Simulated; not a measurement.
CaZn₂As₂, CaAl2Si2 type, relaxed with r2SCAN, was run in a PAW code under altered settings. All numbers are computed, without spin polarisation but where a row says otherwise.

```yaml
crystal:
  lattice:
    - [4.14717, 0.00000, 0.00000]
    - [-2.07359, 3.59156, 0.00000]
    - [0.00000, 0.00000, 6.98658]
  atoms:
    - { symbol: Ca, position: [0.00000, 0.00000, 0.00000] }
    - { symbol: Zn, position: [0.33333, 0.66667, 0.63081] }
    - { symbol: Zn, position: [0.66667, 0.33333, 0.36919] }
    - { symbol: As, position: [0.33333, 0.66667, 0.25949] }
    - { symbol: As, position: [0.66667, 0.33333, 0.74051] }
```

The base run's other keys:
```yaml
kpoints:
  mp_grid: { grid: [6, 6, 2] }
hamiltonian:
  xc: hse06
scf:
  occupations: { method: fixed }
  n_extra_bands: 5
```

It takes 19 iterations with 2033 plane waves at 420 eV and 14 k points, and leaves a mean stress of +1.15 GPa. The gap over this mesh is 1.284 eV. It ran on 4 threads of Arm Neoverse N1 (shared host).

Outcomes, with energy and stress as changes against the base:
```csv
setting,outcome,ΔF (meV/atom),Δ mean stress (GPa),gap on the mesh (eV),iterations,wall time
"PBE hybrid, exx coeff 0.05, omega 0.2078 1/Å",converged,–,+0.5,0.609,15,48 s
"PBE hybrid, exx coeff 0.35, omega 0.2078 1/Å",converged,–,-0.2,1.586,25,61 s
scf.occupations: gaussian 0.001,converged,0.0,0.0,1.284,19,52 s
```
A dash marks a value that wasn't obtained or can't be compared. Stress is positive in compression. The base took 51 s. The base's mesh is coarse for a hybrid, so its own values aren't converged.

- PBE hybrid, exx coeff 0.05, omega 0.2078 1/Å. That is 5 % exact exchange, screened with ω = 0.2078 1/Å, against HSE06's 25 % screened at 0.208 1/Å. The mean stress moves by +0.5 GPa and the gap on the mesh by -0.675 eV (to 0.609). Totals of different functionals aren't comparable.
- PBE hybrid, exx coeff 0.35, omega 0.2078 1/Å. That is 35 % exact exchange, screened with ω = 0.2078 1/Å, against HSE06's 25 % screened at 0.208 1/Å. The mean stress moves by -0.2 GPa and the gap on the mesh by +0.302 eV (to 1.586). Totals of different functionals aren't comparable.

Within 1 meV an atom, 0.1 GPa and 0.005 eV of the base stay: scf.occupations: gaussian 0.001.

The runs are scalar-relativistic, without spin-orbit coupling.

The program warns that its thresholds are loose for a hybrid's stress.

The meshes of the hybrids are coarse, so their gaps aren't converged to the digits shown.
